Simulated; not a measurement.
GaB3Sb4 as one 8-atom ordering on the zincblende lattice, 8 atoms and 82 valence electrons in a cell of about 164 Å³, was run 6 times, each time on 4 threads of Intel(R) Xeon(R) Processor @ 2.50GHz (Skylake/Cascade Lake) (shared host).

| run | k mesh | irreducible k | cutoff (eV) | plane waves | bands | SCF iterations | wall time | peak host memory (GiB) |
| --- | --- | --- | --- | --- | --- | --- | --- | --- |
| relaxation, PBE | 8×8×8 | 65 | 420 | 3277 | 50 | 52 | 2.7 min | 0.79 |
| relaxation, r2SCAN | 8×8×8 | 65 | 500 | 4103 | 50 | 39 | ? | ? |
| bands, PBE | 8×8×8 | 65 | 420 | 3193 | 47 | 7 | 34 s | 0.73 |
| single point, r2SCAN | 8×8×8 | 65 | 500 | 4103 | 47 | 8 | ? | ? |
| single point, HSE06 | 4×4×4 | 13 | 420 | 3193 | 47 | 37 | 11 min | 3.6 |
| single point, PBE+SOC | 8×8×8 | 65 | 420 | 3193 | 94 | 11 | ? | ? |

(1) What time and memory did the runs marked ? need?

Results:

(1)

| run | wall time | peak host memory (GiB) |
| --- | --- | --- |
| single point, PBE+SOC | 3.5 min | 2.6 |
| single point, r2SCAN | 67 s | 1.1 |
| relaxation, r2SCAN | 3.6 min | 1.2 |

Only the levels marked +SOC include spin-orbit coupling.
